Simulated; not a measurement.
Method: DFT PBE, scalar-relativistic, plane waves, PAW. Cutoff 420 eV, Γ-centred meshes of about 0.25 Å⁻¹ or finer for metals and 0.3 Å⁻¹ for insulators (2π included), Gaussian smearing. No spin polarisation.

Relaxed forms of RbIn3Cl4:

Cell 1.

Space group Pmm2 (No. 25). a = 4.500 Å, b = 7.987 Å, c = 7.695 Å, α = 90.00°, β = 90.00°, γ = 90.00°
```csv
atom,site,symmetry,x,y,z
Rb,1c,mm2,0.5000,0.0000,0.8343
In,1a,mm2,0.0000,0.0000,0.3280
In,1b,mm2,0.0000,0.5000,0.6642
In,1d,mm2,0.5000,0.5000,0.1671
Cl,2g,m..,0.0000,0.2509,0.0063
Cl,2h,m..,0.5000,0.2533,0.4968
```

Cell 2.

Space group Cmmm (No. 65). a = 8.521 Å, b = 17.004 Å, c = 4.343 Å, α = 90.00°, β = 90.00°, γ = 90.00°
```
atom  site  symmetry       x       y       z
  Rb    2d       mmm  0.0000  0.0000  0.5000
  In    4i       m2m  0.5000  0.2630  0.0000
  In    2b       mmm  0.5000  0.0000  0.0000
  Cl    8p       ..m  0.7242  0.3848  0.0000
```

Cell 3.

Space group I4/mmm (No. 139). a = 6.518 Å, b = 6.518 Å, c = 13.037 Å, α = 90.00°, β = 90.00°, γ = 90.00°
| atom | site | symmetry | x | y | z |
| --- | --- | --- | --- | --- | --- |
| Rb | 2a | 4/mmm | 0.0000 | 0.0000 | 0.0000 |
| In | 4d | -4m2 | 0.5000 | 0.0000 | 0.2500 |
| In | 2b | 4/mmm | 0.5000 | 0.5000 | 0.0000 |
| Cl | 4c | mmm. | 0.5000 | 0.0000 | 0.0000 |
| Cl | 4e | 4mm | 0.0000 | 0.0000 | 0.2537 |

Task: How do gap and energy differ between these forms?

Result: Gaps on the mesh: 1.96 eV for cell 3, 1.79 eV for cell 1, 1.11 eV for cell 2. Lowest in energy is cell 3; cell 1 lies 26 meV/atom higher and cell 2 lies 81 meV/atom higher. The lowest form also has the widest gap. Counting Cl atoms around In and Rb (those within 1.25 times the shortest such distance or 1.15 times the sum of covalent radii; a plus sign parts nearer from farther groups; the shortest distance is added where it is long for a bond; a slash parts the counts of unlike sites): cell 1 (Pmm2, 34.6 Å³/atom) has Rb 6, In 6 from 3.2 Å/6 from 3.3 Å; cell 2 (Cmmm, 39.3 Å³/atom) has Rb 8, In 2+2/4 from 3.1 Å; cell 3 (I4/mmm, 34.6 Å³/atom) has Rb 6, In 6 from 3.2 Å/6 from 3.3 Å.

Gaps are read on each cell's k mesh and can be smaller between its points; Kohn–Sham gaps at this level usually fall short of measured ones. No dispersion correction is applied, so the spacing and binding between layers, chains or molecules are poorly described (Cmmm), and this can change margins and order among such cells. Cell 3 has imaginary phonons (to 57i cm⁻¹), so it is a saddle point at this level. Other cells relaxed within their symmetry can be saddle points. Some candidate types were left out of the draw beforehand, so a known form may be missing.

Wall time of the runs, where recorded: PBE cell relaxation (3 runs, 8 atoms), 59 s to 3.6 min each on one thread; PBE phonon run, 49 min on 3 threads. They ran on Arm Neoverse V1. Launch command of the longest: `dft run input.yaml --threads 3 --pin off --max-ram 7680MiB --backend cpu --events-out ev --progress --plain --runs-dir out`. The times give a sense of scale, and aren't a controlled comparison. The hosts were shared with other jobs. The program was a development build.
